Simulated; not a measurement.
# O-17 nuclear quadrupole resonance in PbSeO4

Cell: an entry of the Crystallography Open Database (COD) whose atoms were relaxed with PBE, the cell held.

Space group Pnma (No. 62); a = 8.5920, b = 5.6300, c = 7.1290 Å.

```csv
site,Wyckoff,site symmetry,x,y,z
Pb,4c,.m.,0.1890,0.2500,0.1782
Se,4c,.m.,0.0623,0.2500,0.6824
O9,4c,.m.,0.8898,0.2500,0.5807
O13,4c,.m.,0.2113,0.2500,0.5332
O17,8d,1,0.0776,0.0077,0.8167
```

One atom of each set is listed.

Method: Kohn–Sham DFT, PBEsol, plane waves and PAW, scalar-relativistic, 420 eV cutoff, Γ-centred 3×4×4 k-points, Fermi–Dirac smearing 0.02 eV.

O-17: I = 5/2, Q = -25.58 mb (year-2017 value). Static lattice, zero field.

**Question.** At which frequencies do the O-17 NQR lines lie?

**Answer.** For I = 5/2 and η = 0 the lines are 3|C_Q|/20 and twice that; η pulls their ratio below 2.

```
site  atoms  V_zz (10²¹ V/m²)  C_Q (MHz)     η  line frequencies (MHz)
  O9      4             17.19      -10.6  0.05              1.60, 3.19
 O13      4             16.32      -10.1  0.16              1.55, 3.01
 O17      8             15.76      -9.75  0.07              1.47, 2.92
```

At O9, O13 and O17 V_zz points along its bond to Se (within 2°) in each case.

The database positions were far from equilibrium, so the relaxed structure may not be the compound's real one.

The run behind this (24 atoms in its input) needed 81 s on one thread of Arm Neoverse V1, with a peak memory of 1 GiB. The command was `dft run input.yaml --threads 1 --pin off --max-ram 3072MiB --backend cpu --events-out ev --progress --plain --runs-dir out`. The host was shared with other jobs. The program was a development build.
